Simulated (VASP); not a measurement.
A run of VASP 6.6.1:

INCAR

```
PREC = Accurate ; ENCUT = 520
EDIFF = 1E-6 ; ISMEAR = 0
SIGMA = 0.05 ; LREAL = False
LASPH = True ; NELM = 60
ALGO = Fast ; ISIF = 2
LWAVE = False ; LCHARG = False
ISPIN = 2 ; MAGMOM = 0.5 0 0
LORBIT = 11 ; LMAXMIX = 4
LDAU = True ; LDAUTYPE = 2
LDAUL = 2 -1 ; LDAUU = 2 0
LDAUJ = 0 0 ; LDAUPRINT = 1
GGA = CA
```

Contents of KPOINTS:

```
Automatic mesh
0
Gamma
  6 6 4
```

The input POSCAR:

```
PdS2
1.0
    3.5140515100      0.0000000000      0.0000000000
   -1.7570257500      3.0432578800      0.0000000000
    0.0000000000      0.0000000000      5.6688944100
Pd S
1 2
Direct
    0.0000000000      0.0000000000      0.0000000000
    0.3333333333      0.6666666667      0.2520000000
    0.6666666667      0.3333333333      0.7480000000
```

Potentials or basis: VASP PAW LDA potentials, release 64 (Pd, S).

The run is started by

```console
$ cat potpaw_LDA.64/Pd/POTCAR potpaw_LDA.64/S/POTCAR > POTCAR
$ mpirun -np 1 vasp_std > vasp.out
```

Hardware: 1 thread of Intel(R) Xeon(R) Platinum 8488C (Sapphire Rapids), with other jobs on the host.

Q: Estimate the wall time of this run.

A: Wall time 28 s on 1 thread of Intel(R) Xeon(R) Platinum 8488C (Sapphire Rapids), with other jobs on the host, peak memory 0.18 GiB. Counts: scf iterations 14, k points 24.
